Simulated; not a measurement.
# Hf4N2O polymorphs, one row open

These are results of DFT PBE, scalar-relativistic, plane waves, PAW, not measurements. All cells share a 420 eV cutoff and Γ-centred k meshes spaced about 0.3 Å⁻¹ or finer (0.25 for metals, 2π included). No spin polarisation.

Temperature and zero-point effects are left out. Rows are sorted by volume; energies count from the lowest form computed. Coordination counts N or O atoms around Hf (for each partner element, those within 1.25 times its shortest distance or 1.15 times the sum of covalent radii, where it is the nearest in units of that sum or under 1.3; a slash parts the counts of unlike sites).

```csv
row,form,source,atoms,coordination,V (Å³/atom),gap on mesh (eV),ΔE (meV/atom)
1,I4/mmm,invented,7,Hf 4/5,13.4,0,?
2,Cmmm,invented,7,Hf 4/5,13.4,0,54
3,P4/mmm,invented,7,Hf 4/6,13.4,0,62
4,P-3m1,invented,7,Hf 3/6,13.5,0,0
5,R-3m,invented,7,Hf 3/6,13.5,0,14
6,R-3m,invented,7,Hf 3/6,13.6,0,40
```

The cell of row 1:

Space group I4/mmm (No. 139). a = 4.572 Å, b = 4.572 Å, c = 8.947 Å, α = 90.00°, β = 90.00°, γ = 90.00°
| atom | site | symmetry | x | y | z |
| --- | --- | --- | --- | --- | --- |
| Hf | 4e | 4mm | 0.5000 | 0.5000 | 0.2421 |
| Hf | 4c | mmm. | 0.0000 | 0.5000 | 0.0000 |
| N | 4d | -4m2 | 0.5000 | 0.0000 | 0.2500 |
| O | 2a | 4/mmm | 0.0000 | 0.0000 | 0.0000 |

Task: How far above the lowest form does the open row lie?

Result: 21 meV/atom, which puts it above row 5 and below row 6. Counting N or O atoms around Hf, row 1 has Hf 4/5 and the lowest form (row 4) has Hf 3/6.

An observed structure of this formula, if there is one, may be missing.

The k mesh leaves some 4 meV/atom of noise in the energy of each metallic cell. These runs have no spin–orbit coupling, which can matter for Hf. Cells relaxed within their symmetry can be saddle points. Some structure types and database cells were kept out of the candidates from the start, so a known form may be missing.

The open I4/mmm form lies 21 meV/atom above the P-3m1 cell, clearly below row 6 but too close to row 5 for their order to be firm. Its coordinates describe a rocksalt-derived lattice with ordered anion vacancies, in which N and O both sit in Hf octahedra. Nitrogen and oxygen cannot take up all the valence electrons of hafnium, so Hf 5d electrons remain for metal–metal bonding, in keeping with the zero gaps.

The energy differences therefore probably reflect how the vacancies and the two anions are arranged. The 3/6 coordination of the lowest form suggests vacancies gathered into layers, where facing Hf atoms can bond directly while the others keep full anion shells. This would resemble the layered vacancy order known in hafnium subnitrides. Coordination alone does not fix the ranking, however: row 6 is also 3/6 yet lies above the 4/5 open row, so stacking or N/O order must matter too. Nor does packing density explain it, as the volumes are nearly equal. Stability against decomposition into competing nitride, oxide and metal phases remains untested.

Wall-clock times, where recorded: PBE cell relaxation (12 runs, 7 atoms), 53 s to 14 min each on one thread; PBE phonon run, 11 min on 3 threads. They ran on Arm Neoverse V1. Launch command of the longest: `dft run input.yaml --threads 1 --pin off --max-ram 2560MiB --backend cpu --events-out ev --progress --plain --runs-dir out`. Each time covers all that its run computed. The hosts were shared, and the program was a development build.
